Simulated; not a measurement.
Method: DFT PBE, scalar-relativistic, plane waves, PAW. All cells share a 420 eV cutoff and Γ-centred k meshes spaced at most about 0.3 Å⁻¹ (about 0.25 or finer for metals, 2π included). No spin polarisation in the final relaxations.

All energies are static (0 K, no zero-point motion). All come from trial cells, and lower structures may exist.

Problem. Which of these relaxed structures of Sn3GeSe4 is the lowest in energy?
A.

```
Sn Ge Se
1.0
     5.97161    0.00000    0.00000
     0.00000    5.97161    0.00000
     0.00000    0.00000    5.97161
Sn Ge Se
3 1 4
Direct
  0.50000 0.00000 0.00000
  0.00000 0.00000 0.50000
  0.00000 0.50000 0.00000
  0.50000 0.50000 0.50000
  0.00000 0.50000 0.50000
  0.50000 0.50000 0.00000
  0.00000 0.00000 0.00000
  0.50000 0.00000 0.50000
```

B.

```
Sn Ge Se
1.0
     4.22225   -5.96723    0.00000
     4.22225    5.96723    0.00000
     0.00000    0.00000    4.21681
Sn Ge Se
3 1 4
Direct
  0.00000 0.50000 0.00000
  0.50000 0.00000 0.00000
  0.50000 0.50000 0.50000
  0.00000 0.00000 0.50000
  0.76169 0.76169 0.00000
  0.23831 0.23831 0.00000
  0.75585 0.24415 0.50000
  0.24415 0.75585 0.50000
```

Solution. B. It has Sn and Ge ordered on rock salt sites, space group Cmmm (No. 65); the next, A, with Sn and Ge ordered on rock salt sites, space group Pm-3m (No. 221), lies 10 meV/atom higher. Counting Ge or Se atoms around Sn (for each partner element, those within 1.25 times its shortest distance or 1.15 times the sum of covalent radii, where it is the nearest in units of that sum or under 1.3), the lowest and the next both have Sn 6.

Cells relaxed within their symmetry can be saddle points. Some candidate types were left out of the draw beforehand, so a known form may be missing.

Time and hardware: of two of the runs behind this (PBE cell relaxation; inputs of 8 atoms), the shorter took 42 s of wall time and the longer 5.4 min, on one thread of Arm Neoverse V2. Launch command: `dft run input.yaml --threads 1 --pin off --max-ram 2560MiB --backend cpu --events-out ev --progress --plain --runs-dir out`. The hosts were shared with other jobs. The program was a development build.
